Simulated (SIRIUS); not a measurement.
# NbC (Pm-3m) in SIRIUS: equation of state, part 2 of 3

SIRIUS 7.12.0. Earlier steps stand in the parts before.

**3. Equation of state, PBE, 10.43 Å³/atom (volume scaled by 0.96)**

sirius.json reads:

```json
{
  "control": {
    "processing_unit": "cpu",
    "std_evp_solver_name": "lapack",
    "gen_evp_solver_name": "lapack",
    "verbosity": 2,
    "print_forces": false,
    "ortho_rf": true,
    "use_second_variation": true,
    "rmt_max": 3.0,
    "num_bands_to_print": 18,
    "save_wf": true
  },
  "parameters": {
    "electronic_structure_method": "full_potential_lapwlo",
    "xc_functionals": ["XC_GGA_X_PBE", "XC_GGA_C_PBE"],
    "core_relativity": "dirac",
    "valence_relativity": "iora",
    "num_fv_states": 18,
    "smearing": "fermi_dirac",
    "smearing_width": 0.0018374661,
    "pw_cutoff": 22,
    "gk_cutoff": 4.28,
    "lmax_apw": 12,
    "lmax_rho": 8,
    "lmax_pot": 8,
    "num_mag_dims": 0,
    "auto_rmt": 0,
    "ngridk": [10, 10, 10],
    "shiftk": [0, 0, 0],
    "num_dft_iter": 80,
    "energy_tol": 1e-07,
    "density_tol": 1e-05,
    "use_symmetry": true
  },
  "settings": {"tol_ne": 1e-10},
  "iterative_solver": {"type": "exact"},
  "mixer": {"type": "anderson", "beta": 0.5, "max_history": 8},
  "unit_cell": {
    "lattice_vectors": [[5.2011725798, 0.0, 0.0], [0.0, 5.2011725798, 0.0], [0.0, 0.0, 5.2011725798]],
    "atom_types": ["C", "Nb"],
    "atom_files": {"C": "C.json", "Nb": "Nb.json"},
    "atoms": {"C": [[0.5, 0.5, 0.5]], "Nb": [[0.0, 0.0, 0.0]]}
  }
}
```

C.json reads:

```json
{
  "name": "carbon",
  "symbol": "C",
  "number": 6,
  "mass": 12.0107,
  "rmin": 1e-06,
  "rmt": 1.59,
  "nrmt": 800,
  "rinf": 14.98,
  "core": "1s",
  "valence": [
    {"basis": [{"enu": 0.29, "dme": 0, "n": 0, "auto": 0}, {"enu": 0.29, "dme": 1, "n": 0, "auto": 0}]},
    {"l": 0, "n": 1, "basis": [{"enu": 0.289, "dme": 0, "n": 0, "auto": 0}]},
    {"l": 1, "n": 2, "basis": [{"enu": 0.39, "dme": 0, "n": 0, "auto": 0}]},
    {"l": 2, "n": 3, "basis": [{"enu": 0.39, "dme": 0, "n": 0, "auto": 0}]},
    {"l": 3, "n": 4, "basis": [{"enu": 0.39, "dme": 0, "n": 0, "auto": 0}]}
  ],
  "lo": [
    {"l": 0, "basis": [{"enu": 0.289, "dme": 0, "n": 0, "auto": 0}, {"enu": 0.289, "dme": 1, "n": 0, "auto": 0}]},
    {"l": 0, "basis": [{"enu": 0.289, "dme": 1, "n": 0, "auto": 0}, {"enu": 0.289, "dme": 2, "n": 0, "auto": 0}]},
    {
      "l": 0,
      "basis": [{"enu": 0.289, "dme": 0, "n": 0, "auto": 0}, {"enu": 5.0356, "dme": 0, "n": 0, "auto": 0}]
    },
    {"l": 1, "basis": [{"enu": 0.39, "dme": 0, "n": 0, "auto": 0}, {"enu": 0.39, "dme": 1, "n": 0, "auto": 0}]},
    {"l": 1, "basis": [{"enu": 0.39, "dme": 1, "n": 0, "auto": 0}, {"enu": 0.39, "dme": 2, "n": 0, "auto": 0}]},
    {"l": 1, "basis": [{"enu": 0.39, "dme": 0, "n": 0, "auto": 0}, {"enu": 5.8486, "dme": 0, "n": 0, "auto": 0}]},
    {"l": 2, "basis": [{"enu": 0.39, "dme": 0, "n": 0, "auto": 0}, {"enu": 0.39, "dme": 1, "n": 0, "auto": 0}]},
    {"l": 2, "basis": [{"enu": 0.39, "dme": 1, "n": 0, "auto": 0}, {"enu": 0.39, "dme": 2, "n": 0, "auto": 0}]},
    {"l": 2, "basis": [{"enu": 0.39, "dme": 0, "n": 0, "auto": 0}, {"enu": 6.5606, "dme": 0, "n": 0, "auto": 0}]},
    {"l": 3, "basis": [{"enu": 0.39, "dme": 0, "n": 0, "auto": 0}, {"enu": 0.39, "dme": 1, "n": 0, "auto": 0}]}
  ],
  "free_atom": [... radial grid and density of the free atom, the start of the SCF ...]
}
```

Nb.json reads:

```json
{
  "name": "niobium",
  "symbol": "Nb",
  "number": 41,
  "mass": 92.90638,
  "rmin": 1e-06,
  "rmt": 2.54,
  "nrmt": 800,
  "rinf": 17.91,
  "core": "1s2s2p3s3p3d",
  "valence": [
    {"basis": [{"enu": 0.29, "dme": 0, "n": 0, "auto": 0}, {"enu": 0.29, "dme": 1, "n": 0, "auto": 0}]},
    {"l": 0, "n": 1, "basis": [{"enu": 0.39, "dme": 0, "n": 0, "auto": 0}]},
    {"l": 1, "n": 2, "basis": [{"enu": 0.39, "dme": 0, "n": 0, "auto": 0}]},
    {"l": 2, "n": 3, "basis": [{"enu": 0.39, "dme": 0, "n": 0, "auto": 0}]},
    {"l": 3, "n": 4, "basis": [{"enu": 0.39, "dme": 0, "n": 0, "auto": 0}]}
  ],
  "lo": [
    {"l": 0, "basis": [{"enu": 0.39, "dme": 0, "n": 0, "auto": 0}, {"enu": 0.39, "dme": 1, "n": 0, "auto": 0}]},
    {
      "l": 0,
      "basis": [{"enu": -1.6346, "dme": 0, "n": 4, "auto": 1}, {"enu": -1.6346, "dme": 1, "n": 4, "auto": 1}]
    },
    {
      "l": 0,
      "basis": [{"enu": -1.6346, "dme": 1, "n": 4, "auto": 1}, {"enu": 0.39, "dme": 0, "n": 0, "auto": 0}]
    },
    {"l": 0, "basis": [{"enu": 0.39, "dme": 0, "n": 0, "auto": 0}, {"enu": 2.87, "dme": 0, "n": 0, "auto": 0}]},
    {"l": 1, "basis": [{"enu": 0.39, "dme": 0, "n": 0, "auto": 0}, {"enu": 0.39, "dme": 1, "n": 0, "auto": 0}]},
    {
      "l": 1,
      "basis": [{"enu": -0.7622, "dme": 0, "n": 4, "auto": 1}, {"enu": -0.7622, "dme": 1, "n": 4, "auto": 1}]
    },
    {
      "l": 1,
      "basis": [{"enu": -0.7622, "dme": 1, "n": 4, "auto": 1}, {"enu": 0.39, "dme": 0, "n": 0, "auto": 0}]
    },
    {"l": 1, "basis": [{"enu": 0.39, "dme": 0, "n": 0, "auto": 0}, {"enu": 3.242, "dme": 0, "n": 0, "auto": 0}]},
    {"l": 2, "basis": [{"enu": 0.39, "dme": 0, "n": 0, "auto": 0}, {"enu": 0.39, "dme": 1, "n": 0, "auto": 0}]},
    {"l": 2, "basis": [{"enu": 0.39, "dme": 1, "n": 0, "auto": 0}, {"enu": 0.39, "dme": 2, "n": 0, "auto": 0}]},
    {"l": 2, "basis": [{"enu": 0.39, "dme": 0, "n": 0, "auto": 0}, {"enu": 2.808, "dme": 0, "n": 0, "auto": 0}]},
    {"l": 3, "basis": [{"enu": 0.39, "dme": 0, "n": 0, "auto": 0}, {"enu": 0.39, "dme": 1, "n": 0, "auto": 0}]},
    {"l": 3, "basis": [{"enu": 0.39, "dme": 0, "n": 0, "auto": 0}, {"enu": 3.087, "dme": 0, "n": 0, "auto": 0}]}
  ],
  "free_atom": [... radial grid and density of the free atom, the start of the SCF ...]
}
```

sirius_start.json reads:

```json
{
  "control": {
    "processing_unit": "cpu",
    "std_evp_solver_name": "lapack",
    "gen_evp_solver_name": "lapack",
    "verbosity": 1,
    "print_forces": false,
    "ortho_rf": true,
    "use_second_variation": true,
    "rmt_max": 3.0,
    "num_bands_to_print": 18,
    "save_wf": false
  },
  "parameters": {
    "electronic_structure_method": "full_potential_lapwlo",
    "xc_functionals": ["XC_LDA_X", "XC_LDA_C_PW"],
    "core_relativity": "dirac",
    "valence_relativity": "iora",
    "num_fv_states": 18,
    "smearing": "fermi_dirac",
    "smearing_width": 0.0055123983,
    "pw_cutoff": 22,
    "gk_cutoff": 3.42,
    "lmax_apw": 12,
    "lmax_rho": 8,
    "lmax_pot": 8,
    "num_mag_dims": 0,
    "auto_rmt": 0,
    "ngridk": [4, 4, 4],
    "shiftk": [0, 0, 0],
    "num_dft_iter": 30,
    "energy_tol": 0.01,
    "density_tol": 0.05,
    "use_symmetry": true
  },
  "settings": {"tol_ne": 1e-10},
  "iterative_solver": {"type": "exact"},
  "mixer": {"type": "anderson", "beta": 0.5, "max_history": 8},
  "unit_cell": {
    "lattice_vectors": [[5.2011725798, 0.0, 0.0], [0.0, 5.2011725798, 0.0], [0.0, 0.0, 5.2011725798]],
    "atom_types": ["C", "Nb"],
    "atom_files": {"C": "C.json", "Nb": "Nb.json"},
    "atoms": {"C": [[0.5, 0.5, 0.5]], "Nb": [[0.0, 0.0, 0.0]]}
  }
}
```

Potentials or basis: all-electron FP-LAPW, apw+lo standard.

The run is started by

```sh
$ OMP_NUM_THREADS=1 sirius.scf --input=sirius_start.json --output=start.json
$ OMP_NUM_THREADS=1 sirius.scf --input=sirius.json --output=output.json --task=1
```

Wall time 66 s (1 thread of Arm Neoverse V2, shared host); peak memory 0.52 GiB.

Results (log left out):

| Item | Value |
| --- | --- |
| Free energy | -104996.4654 eV |
| Band gap on the k mesh | none (metal or under the smearing width) |
| All electrons inside the program's atomic spheres | Nb 39.43; C 4.62 (radii C 1.59, Nb 2.54 bohr) |

**4. Equation of state, PBE, 10.64 Å³/atom (volume scaled by 0.98)**

Changes to sirius.json since step 3:

```diff
@@ -39,3 +39,3 @@
   "unit_cell": {
-    "lattice_vectors": [[5.2011725798, 0.0, 0.0], [0.0, 5.2011725798, 0.0], [0.0, 0.0, 5.2011725798]],
+    "lattice_vectors": [[5.237043869, 0.0, 0.0], [0.0, 5.237043869, 0.0], [0.0, 0.0, 5.237043869]],
     "atom_types": ["C", "Nb"],
```

C.json reads:

```json
{
  "name": "carbon",
  "symbol": "C",
  "number": 6,
  "mass": 12.0107,
  "rmin": 1e-06,
  "rmt": 1.59,
  "nrmt": 800,
  "rinf": 14.98,
  "core": "1s",
  "valence": [
    {"basis": [{"enu": 0.28, "dme": 0, "n": 0, "auto": 0}, {"enu": 0.28, "dme": 1, "n": 0, "auto": 0}]},
    {"l": 0, "n": 1, "basis": [{"enu": 0.279, "dme": 0, "n": 0, "auto": 0}]},
    {"l": 1, "n": 2, "basis": [{"enu": 0.38, "dme": 0, "n": 0, "auto": 0}]},
    {"l": 2, "n": 3, "basis": [{"enu": 0.38, "dme": 0, "n": 0, "auto": 0}]},
    {"l": 3, "n": 4, "basis": [{"enu": 0.38, "dme": 0, "n": 0, "auto": 0}]}
  ],
  "lo": [
    {"l": 0, "basis": [{"enu": 0.279, "dme": 0, "n": 0, "auto": 0}, {"enu": 0.279, "dme": 1, "n": 0, "auto": 0}]},
    {"l": 0, "basis": [{"enu": 0.279, "dme": 1, "n": 0, "auto": 0}, {"enu": 0.279, "dme": 2, "n": 0, "auto": 0}]},
    {
      "l": 0,
      "basis": [{"enu": 0.279, "dme": 0, "n": 0, "auto": 0}, {"enu": 5.0256, "dme": 0, "n": 0, "auto": 0}]
    },
    {"l": 1, "basis": [{"enu": 0.38, "dme": 0, "n": 0, "auto": 0}, {"enu": 0.38, "dme": 1, "n": 0, "auto": 0}]},
    {"l": 1, "basis": [{"enu": 0.38, "dme": 1, "n": 0, "auto": 0}, {"enu": 0.38, "dme": 2, "n": 0, "auto": 0}]},
    {"l": 1, "basis": [{"enu": 0.38, "dme": 0, "n": 0, "auto": 0}, {"enu": 5.8386, "dme": 0, "n": 0, "auto": 0}]},
    {"l": 2, "basis": [{"enu": 0.38, "dme": 0, "n": 0, "auto": 0}, {"enu": 0.38, "dme": 1, "n": 0, "auto": 0}]},
    {"l": 2, "basis": [{"enu": 0.38, "dme": 1, "n": 0, "auto": 0}, {"enu": 0.38, "dme": 2, "n": 0, "auto": 0}]},
    {"l": 2, "basis": [{"enu": 0.38, "dme": 0, "n": 0, "auto": 0}, {"enu": 6.5506, "dme": 0, "n": 0, "auto": 0}]},
    {"l": 3, "basis": [{"enu": 0.38, "dme": 0, "n": 0, "auto": 0}, {"enu": 0.38, "dme": 1, "n": 0, "auto": 0}]}
  ],
  "free_atom": [... radial grid and density of the free atom, the start of the SCF ...]
}
```

Nb.json reads:

```json
{
  "name": "niobium",
  "symbol": "Nb",
  "number": 41,
  "mass": 92.90638,
  "rmin": 1e-06,
  "rmt": 2.54,
  "nrmt": 800,
  "rinf": 17.91,
  "core": "1s2s2p3s3p3d",
  "valence": [
    {"basis": [{"enu": 0.28, "dme": 0, "n": 0, "auto": 0}, {"enu": 0.28, "dme": 1, "n": 0, "auto": 0}]},
    {"l": 0, "n": 1, "basis": [{"enu": 0.38, "dme": 0, "n": 0, "auto": 0}]},
    {"l": 1, "n": 2, "basis": [{"enu": 0.38, "dme": 0, "n": 0, "auto": 0}]},
    {"l": 2, "n": 3, "basis": [{"enu": 0.38, "dme": 0, "n": 0, "auto": 0}]},
    {"l": 3, "n": 4, "basis": [{"enu": 0.38, "dme": 0, "n": 0, "auto": 0}]}
  ],
  "lo": [
    {"l": 0, "basis": [{"enu": 0.38, "dme": 0, "n": 0, "auto": 0}, {"enu": 0.38, "dme": 1, "n": 0, "auto": 0}]},
    {
      "l": 0,
      "basis": [{"enu": -1.6446, "dme": 0, "n": 4, "auto": 1}, {"enu": -1.6446, "dme": 1, "n": 4, "auto": 1}]
    },
    {
      "l": 0,
      "basis": [{"enu": -1.6446, "dme": 1, "n": 4, "auto": 1}, {"enu": 0.38, "dme": 0, "n": 0, "auto": 0}]
    },
    {"l": 0, "basis": [{"enu": 0.38, "dme": 0, "n": 0, "auto": 0}, {"enu": 2.86, "dme": 0, "n": 0, "auto": 0}]},
    {"l": 1, "basis": [{"enu": 0.38, "dme": 0, "n": 0, "auto": 0}, {"enu": 0.38, "dme": 1, "n": 0, "auto": 0}]},
    {
      "l": 1,
      "basis": [{"enu": -0.7722, "dme": 0, "n": 4, "auto": 1}, {"enu": -0.7722, "dme": 1, "n": 4, "auto": 1}]
    },
    {
      "l": 1,
      "basis": [{"enu": -0.7722, "dme": 1, "n": 4, "auto": 1}, {"enu": 0.38, "dme": 0, "n": 0, "auto": 0}]
    },
    {"l": 1, "basis": [{"enu": 0.38, "dme": 0, "n": 0, "auto": 0}, {"enu": 3.232, "dme": 0, "n": 0, "auto": 0}]},
    {"l": 2, "basis": [{"enu": 0.38, "dme": 0, "n": 0, "auto": 0}, {"enu": 0.38, "dme": 1, "n": 0, "auto": 0}]},
    {"l": 2, "basis": [{"enu": 0.38, "dme": 1, "n": 0, "auto": 0}, {"enu": 0.38, "dme": 2, "n": 0, "auto": 0}]},
    {"l": 2, "basis": [{"enu": 0.38, "dme": 0, "n": 0, "auto": 0}, {"enu": 2.798, "dme": 0, "n": 0, "auto": 0}]},
    {"l": 3, "basis": [{"enu": 0.38, "dme": 0, "n": 0, "auto": 0}, {"enu": 0.38, "dme": 1, "n": 0, "auto": 0}]},
    {"l": 3, "basis": [{"enu": 0.38, "dme": 0, "n": 0, "auto": 0}, {"enu": 3.077, "dme": 0, "n": 0, "auto": 0}]}
  ],
  "free_atom": [... radial grid and density of the free atom, the start of the SCF ...]
}
```

Changes to sirius_start.json since step 3:

```diff
@@ -39,3 +39,3 @@
   "unit_cell": {
-    "lattice_vectors": [[5.2011725798, 0.0, 0.0], [0.0, 5.2011725798, 0.0], [0.0, 0.0, 5.2011725798]],
+    "lattice_vectors": [[5.237043869, 0.0, 0.0], [0.0, 5.237043869, 0.0], [0.0, 0.0, 5.237043869]],
     "atom_types": ["C", "Nb"],
```

The run is started by

```sh
$ OMP_NUM_THREADS=1 sirius.scf --input=sirius_start.json --output=start.json
$ OMP_NUM_THREADS=1 sirius.scf --input=sirius.json --output=output.json --task=1
```

Run time: 66 s. Hardware: 1 thread of Arm Neoverse V2, shared host; peak memory 0.52 GiB.

Results (log left out):

* Free energy: -104996.4896 eV
* Band gap on the k mesh: none (metal or under the smearing width)
* All electrons inside the program's atomic spheres: Nb 39.37; C 4.60 (radii C 1.59, Nb 2.54 bohr)

**5. Equation of state, PBE, 11.08 Å³/atom (volume scaled by 1.02)**

Changes to sirius.json since step 4:

```diff
@@ -39,3 +39,3 @@
   "unit_cell": {
-    "lattice_vectors": [[5.237043869, 0.0, 0.0], [0.0, 5.237043869, 0.0], [0.0, 0.0, 5.237043869]],
+    "lattice_vectors": [[5.307348149, 0.0, 0.0], [0.0, 5.307348149, 0.0], [0.0, 0.0, 5.307348149]],
     "atom_types": ["C", "Nb"],
```

C.json reads:

```json
{
  "name": "carbon",
  "symbol": "C",
  "number": 6,
  "mass": 12.0107,
  "rmin": 1e-06,
  "rmt": 1.59,
  "nrmt": 800,
  "rinf": 14.98,
  "core": "1s",
  "valence": [
    {"basis": [{"enu": 0.26, "dme": 0, "n": 0, "auto": 0}, {"enu": 0.26, "dme": 1, "n": 0, "auto": 0}]},
    {"l": 0, "n": 1, "basis": [{"enu": 0.259, "dme": 0, "n": 0, "auto": 0}]},
    {"l": 1, "n": 2, "basis": [{"enu": 0.36, "dme": 0, "n": 0, "auto": 0}]},
    {"l": 2, "n": 3, "basis": [{"enu": 0.36, "dme": 0, "n": 0, "auto": 0}]},
    {"l": 3, "n": 4, "basis": [{"enu": 0.36, "dme": 0, "n": 0, "auto": 0}]}
  ],
  "lo": [
    {"l": 0, "basis": [{"enu": 0.259, "dme": 0, "n": 0, "auto": 0}, {"enu": 0.259, "dme": 1, "n": 0, "auto": 0}]},
    {"l": 0, "basis": [{"enu": 0.259, "dme": 1, "n": 0, "auto": 0}, {"enu": 0.259, "dme": 2, "n": 0, "auto": 0}]},
    {
      "l": 0,
      "basis": [{"enu": 0.259, "dme": 0, "n": 0, "auto": 0}, {"enu": 5.0056, "dme": 0, "n": 0, "auto": 0}]
    },
    {"l": 1, "basis": [{"enu": 0.36, "dme": 0, "n": 0, "auto": 0}, {"enu": 0.36, "dme": 1, "n": 0, "auto": 0}]},
    {"l": 1, "basis": [{"enu": 0.36, "dme": 1, "n": 0, "auto": 0}, {"enu": 0.36, "dme": 2, "n": 0, "auto": 0}]},
    {"l": 1, "basis": [{"enu": 0.36, "dme": 0, "n": 0, "auto": 0}, {"enu": 5.8186, "dme": 0, "n": 0, "auto": 0}]},
    {"l": 2, "basis": [{"enu": 0.36, "dme": 0, "n": 0, "auto": 0}, {"enu": 0.36, "dme": 1, "n": 0, "auto": 0}]},
    {"l": 2, "basis": [{"enu": 0.36, "dme": 1, "n": 0, "auto": 0}, {"enu": 0.36, "dme": 2, "n": 0, "auto": 0}]},
    {"l": 2, "basis": [{"enu": 0.36, "dme": 0, "n": 0, "auto": 0}, {"enu": 6.5306, "dme": 0, "n": 0, "auto": 0}]},
    {"l": 3, "basis": [{"enu": 0.36, "dme": 0, "n": 0, "auto": 0}, {"enu": 0.36, "dme": 1, "n": 0, "auto": 0}]}
  ],
  "free_atom": [... radial grid and density of the free atom, the start of the SCF ...]
}
```

Nb.json reads:

```json
{
  "name": "niobium",
  "symbol": "Nb",
  "number": 41,
  "mass": 92.90638,
  "rmin": 1e-06,
  "rmt": 2.54,
  "nrmt": 800,
  "rinf": 17.91,
  "core": "1s2s2p3s3p3d",
  "valence": [
    {"basis": [{"enu": 0.26, "dme": 0, "n": 0, "auto": 0}, {"enu": 0.26, "dme": 1, "n": 0, "auto": 0}]},
    {"l": 0, "n": 1, "basis": [{"enu": 0.36, "dme": 0, "n": 0, "auto": 0}]},
    {"l": 1, "n": 2, "basis": [{"enu": 0.36, "dme": 0, "n": 0, "auto": 0}]},
    {"l": 2, "n": 3, "basis": [{"enu": 0.36, "dme": 0, "n": 0, "auto": 0}]},
    {"l": 3, "n": 4, "basis": [{"enu": 0.36, "dme": 0, "n": 0, "auto": 0}]}
  ],
  "lo": [
    {"l": 0, "basis": [{"enu": 0.36, "dme": 0, "n": 0, "auto": 0}, {"enu": 0.36, "dme": 1, "n": 0, "auto": 0}]},
    {
      "l": 0,
      "basis": [{"enu": -1.6646, "dme": 0, "n": 4, "auto": 1}, {"enu": -1.6646, "dme": 1, "n": 4, "auto": 1}]
    },
    {
      "l": 0,
      "basis": [{"enu": -1.6646, "dme": 1, "n": 4, "auto": 1}, {"enu": 0.36, "dme": 0, "n": 0, "auto": 0}]
    },
    {"l": 0, "basis": [{"enu": 0.36, "dme": 0, "n": 0, "auto": 0}, {"enu": 2.84, "dme": 0, "n": 0, "auto": 0}]},
    {"l": 1, "basis": [{"enu": 0.36, "dme": 0, "n": 0, "auto": 0}, {"enu": 0.36, "dme": 1, "n": 0, "auto": 0}]},
    {
      "l": 1,
      "basis": [{"enu": -0.7922, "dme": 0, "n": 4, "auto": 1}, {"enu": -0.7922, "dme": 1, "n": 4, "auto": 1}]
    },
    {
      "l": 1,
      "basis": [{"enu": -0.7922, "dme": 1, "n": 4, "auto": 1}, {"enu": 0.36, "dme": 0, "n": 0, "auto": 0}]
    },
    {"l": 1, "basis": [{"enu": 0.36, "dme": 0, "n": 0, "auto": 0}, {"enu": 3.212, "dme": 0, "n": 0, "auto": 0}]},
    {"l": 2, "basis": [{"enu": 0.36, "dme": 0, "n": 0, "auto": 0}, {"enu": 0.36, "dme": 1, "n": 0, "auto": 0}]},
    {"l": 2, "basis": [{"enu": 0.36, "dme": 1, "n": 0, "auto": 0}, {"enu": 0.36, "dme": 2, "n": 0, "auto": 0}]},
    {"l": 2, "basis": [{"enu": 0.36, "dme": 0, "n": 0, "auto": 0}, {"enu": 2.778, "dme": 0, "n": 0, "auto": 0}]},
    {"l": 3, "basis": [{"enu": 0.36, "dme": 0, "n": 0, "auto": 0}, {"enu": 0.36, "dme": 1, "n": 0, "auto": 0}]},
    {"l": 3, "basis": [{"enu": 0.36, "dme": 0, "n": 0, "auto": 0}, {"enu": 3.057, "dme": 0, "n": 0, "auto": 0}]}
  ],
  "free_atom": [... radial grid and density of the free atom, the start of the SCF ...]
}
```

Changes to sirius_start.json since step 4:

```diff
@@ -39,3 +39,3 @@
   "unit_cell": {
-    "lattice_vectors": [[5.237043869, 0.0, 0.0], [0.0, 5.237043869, 0.0], [0.0, 0.0, 5.237043869]],
+    "lattice_vectors": [[5.307348149, 0.0, 0.0], [0.0, 5.307348149, 0.0], [0.0, 0.0, 5.307348149]],
     "atom_types": ["C", "Nb"],
```

The run is started by

```sh
$ OMP_NUM_THREADS=1 sirius.scf --input=sirius_start.json --output=start.json
$ OMP_NUM_THREADS=1 sirius.scf --input=sirius.json --output=output.json --task=1
```

It took 64 s on 1 thread of Arm Neoverse V2, shared host; peak memory 0.53 GiB.

The run converged. Its results:

| Quantity | Value |
| --- | --- |
| Free energy | -104996.4900 eV |
| Band gap on the k mesh | none (metal or under the smearing width) |
| All electrons inside the program's atomic spheres | Nb 39.27; C 4.56 (radii C 1.59, Nb 2.54 bohr) |

(Part 2 of 3 ends here.)
